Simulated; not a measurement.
Method: DFT PBE, scalar-relativistic, plane waves, PAW. All cells share a 420 eV cutoff and Γ-centred k meshes spaced at most about 0.3 Å⁻¹ (2π included). No spin polarisation.

All energies are static (0 K, no zero-point motion).

Question: Which of these relaxed structures of LiZnF₃ is the lowest in energy?
1.

```cif
data_structure
_symmetry_space_group_name_H-M 'P6_322'
_symmetry_Int_Tables_number 182
_cell_length_a 5.0995
_cell_length_b 5.0995
_cell_length_c 5.1918
_cell_angle_alpha 90.000
_cell_angle_beta 90.000
_cell_angle_gamma 120.000
_cell_volume 116.92
loop_
_atom_site_label
_atom_site_type_symbol
_atom_site_symmetry_multiplicity
_atom_site_Wyckoff_symbol
_atom_site_fract_x
_atom_site_fract_y
_atom_site_fract_z
_atom_site_occupancy
Li1 Li 2 d 0.66667 0.33333 0.25000 1
Zn1 Zn 2 b 0.00000 0.00000 0.75000 1
F1 F 6 g 0.00000 0.68614 0.00000 1
```

2.

```cif
data_structure
_symmetry_space_group_name_H-M 'I4mm'
_symmetry_Int_Tables_number 107
_cell_length_a 3.7986
_cell_length_b 3.7986
_cell_length_c 10.4603
_cell_angle_alpha 90.000
_cell_angle_beta 90.000
_cell_angle_gamma 90.000
_cell_volume 150.93
loop_
_atom_site_label
_atom_site_type_symbol
_atom_site_symmetry_multiplicity
_atom_site_Wyckoff_symbol
_atom_site_fract_x
_atom_site_fract_y
_atom_site_fract_z
_atom_site_occupancy
Li1 Li 2 a 0.50000 0.50000 0.26127 1
Zn1 Zn 2 a 0.00000 0.00000 0.41370 1
F1 F 4 b 0.50000 0.00000 0.33929 1
F2 F 2 a 0.50000 0.50000 0.09116 1
```

3.

```cif
data_structure
_symmetry_space_group_name_H-M 'R-3:H'
_symmetry_Int_Tables_number 148
_cell_length_a 5.1931
_cell_length_b 5.1931
_cell_length_c 14.3484
_cell_angle_alpha 90.000
_cell_angle_beta 90.000
_cell_angle_gamma 120.000
_cell_volume 335.11
loop_
_atom_site_label
_atom_site_type_symbol
_atom_site_symmetry_multiplicity
_atom_site_Wyckoff_symbol
_atom_site_fract_x
_atom_site_fract_y
_atom_site_fract_z
_atom_site_occupancy
Li1 Li 6 c 0.00000 0.00000 0.29517 1
Zn1 Zn 3 b 0.33333 0.66667 0.16667 1
Zn2 Zn 3 a 0.00000 0.00000 0.00000 1
F1 F 18 f 0.34485 0.36130 0.25674 1
```

Answer: 3. The next of these, cell 2, lies 32 meV/atom higher. Forms: cell 3 R-3; cell 2 I4mm; cell 1 P6_322. Counting F atoms around Li and Zn (those within 1.25 times the shortest such distance or 1.15 times the sum of covalent radii; a plus sign parts nearer from farther groups): cell 3 has Li 3+3, Zn 6; cell 2 has Li 1+4, Zn 1+4; cell 1 has Li 6, Zn 6. Origin: cell 1 and cell 2, invented; cell 3, invented, then shaken at random and relaxed again.

Cells relaxed within their symmetry can be saddle points. Some candidate types were left out of the draw beforehand, so a known form may be missing.
